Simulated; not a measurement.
The system is CuF2.

```
Cu F
1.0
    -1.46835    2.54325    4.73749
     2.93669    0.00000    4.73749
     1.46835    2.54325    0.00000
Cu F
2 4
Cartesian
  0.0000 0.0000 0.0000
  1.4683 2.5432 4.7375
  2.9367 1.6955 5.9313
  1.4683 4.2387 5.9313
  1.4683 0.8477 3.5436
  0.0000 3.3910 3.5436
```

The cell comes from a database or a generator and needn't be the stable form of this composition.

The cell isn't the ideal one: another cell of the same crystal, with 6 atoms.

Base run:

- Program: an electronic-structure code
- Functional: PBEsol
- Potentials or basis: built-in PAW
- Cutoff: 420 eV (not typed: the program's choice for these potentials)
- k mesh: 7 × 7 × 7
- Occupations: gaussian, width 0.05 eV
- Spin: collinear spin, antiferromagnetic start
- Starting moments: [0.6, -0.6, 0.0, 0.0, 0.0, 0.0] μB
- Hubbard terms: Cu d U = 5 eV

Its results: band gap on the k mesh 1.52 eV; pressure -4.1 GPa; net moment 0.00 μB per cell; site moments Cu +0.77, -0.77; F +0.08, -0.08 μB; largest force 1.539 eV/Å.

Task: The run is repeated on the same cell with these changes: hubbard terms from Cu d U = 5 eV to Cu d U = 4 eV. What comes out?

Result: Band gap on the k mesh 1.05 eV; pressure -4.0 GPa; net moment 0.00 μB per cell; site moments Cu +0.76, -0.76; F -0.04, +0.04 μB; largest force 1.531 eV/Å.

Caveats: the magnetic or orbital state may not be the lowest; odd divisions of the mesh miss points on the zone boundary, where band edges often lie, so the gap on the mesh can be too wide; the PAW data sets come from PBE, with cores solved anew for the run's functional, which leaves a small shift of forces and pressure; forces of over 1 eV/Å show positions far from the minimum, so gaps and moduli don't describe the material at rest.

A k mesh can miss the band edges.

Of two timed runs behind this (PBEsol+U single point; inputs of 6 atoms), the shorter needed 2.1 min of wall time and the longer 8.1 min, on 2 threads of Arm Neoverse V2. Launch command: `dft run input.yaml --threads 2 --pin off --max-ram 5632MiB --backend cpu --events-out ev --progress --plain --runs-dir out`. The hosts were shared with other jobs. The program was a development build.
